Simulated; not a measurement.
Level of theory: DFT PBE, scalar-relativistic, plane waves, PAW. Several structures of Pd3PtSe4 from a search were relaxed, and the powder pattern of one of them was computed from 10° to 70° in 2θ (λ = 1.5406 Å).

Cu Kα1 powder pattern (kinematic, no thermal factors).
```tsv
2θ (°)	relative intensity
13.67	4
16.81	6
21.74	6
23.86	11
23.87	30
27.55	5
27.60	71
27.61	72
32.45	2
34.01	6
36.76	20
36.77	6
36.81	2
40.72	1
40.73	1
44.31	100
45.40	1
48.74	15
48.75	14
48.85	19
48.86	19
55.07	6
55.08	2
56.87	12
57.00	1
57.01	1
57.03	18
57.04	18
62.55	1
62.55	4
62.67	2
62.67	8
67.95	2
```

Question: Which structure gives it?
A.

```cif
data_structure
_symmetry_space_group_name_H-M 'Pmmm'
_symmetry_Int_Tables_number 47
_cell_length_a 3.7374
_cell_length_b 5.3089
_cell_length_c 7.4831
_cell_angle_alpha 90.000
_cell_angle_beta 90.000
_cell_angle_gamma 90.000
_cell_volume 148.48
loop_
_atom_site_label
_atom_site_type_symbol
_atom_site_symmetry_multiplicity
_atom_site_Wyckoff_symbol
_atom_site_fract_x
_atom_site_fract_y
_atom_site_fract_z
_atom_site_occupancy
Pd1 Pd 2 t 0.50000 0.50000 0.25122 1
Pd2 Pd 1 c 0.00000 0.00000 0.50000 1
Pt1 Pt 1 a 0.00000 0.00000 0.00000 1
Se1 Se 1 g 0.00000 0.50000 0.50000 1
Se2 Se 2 s 0.50000 0.00000 0.76241 1
Se3 Se 1 e 0.00000 0.50000 0.00000 1
```

B.

```cif
data_structure
_symmetry_space_group_name_H-M 'Pm-3m'
_symmetry_Int_Tables_number 221
_cell_length_a 5.2879
_cell_length_b 5.2879
_cell_length_c 5.2879
_cell_angle_alpha 90.000
_cell_angle_beta 90.000
_cell_angle_gamma 90.000
_cell_volume 147.86
loop_
_atom_site_label
_atom_site_type_symbol
_atom_site_symmetry_multiplicity
_atom_site_Wyckoff_symbol
_atom_site_fract_x
_atom_site_fract_y
_atom_site_fract_z
_atom_site_occupancy
Pd1 Pd 3 c 0.00000 0.50000 0.50000 1
Pt1 Pt 1 a 0.00000 0.00000 0.00000 1
Se1 Se 3 d 0.50000 0.00000 0.00000 1
Se2 Se 1 b 0.50000 0.50000 0.50000 1
```

C.

```cif
data_structure
_symmetry_space_group_name_H-M 'Cmmm'
_symmetry_Int_Tables_number 65
_cell_length_a 7.4500
_cell_length_b 7.4519
_cell_length_c 6.4704
_cell_angle_alpha 90.000
_cell_angle_beta 90.000
_cell_angle_gamma 90.000
_cell_volume 359.21
loop_
_atom_site_label
_atom_site_type_symbol
_atom_site_symmetry_multiplicity
_atom_site_Wyckoff_symbol
_atom_site_fract_x
_atom_site_fract_y
_atom_site_fract_z
_atom_site_occupancy
Pd1 Pd 4 f 0.25000 0.25000 0.50000 1
Pd2 Pd 2 b 0.50000 0.00000 0.00000 1
Pt1 Pt 2 a 0.00000 0.00000 0.00000 1
Se1 Se 8 n 0.50000 0.74936 0.24867 1
```

Answer: C. Its strongest line, at 2θ = 44.31°, has d = λ/(2 sin θ) = 2.043 Å and is the (2 2 2) reflection of the conventional Cmmm cell with a = 7.450 Å, b = 7.452 Å, c = 6.470 Å. The others have their strongest lines at 33.9° (Pmmm); 33.9° (Pm-3m). In energy it is the lowest of those shown.

These are computed cells and needn't be stable.

Run times: 3 of the runs behind this (PBE cell relaxation; inputs of 8 atoms) took 22 to 76 s of wall time each, on one thread of AMD EPYC 9R45 (Zen 5). Launch command: `dft run input.yaml --threads 1 --pin off --max-ram 2560MiB --backend cpu --events-out ev --progress --plain --runs-dir out`. The hosts were shared, and the program was a development build.
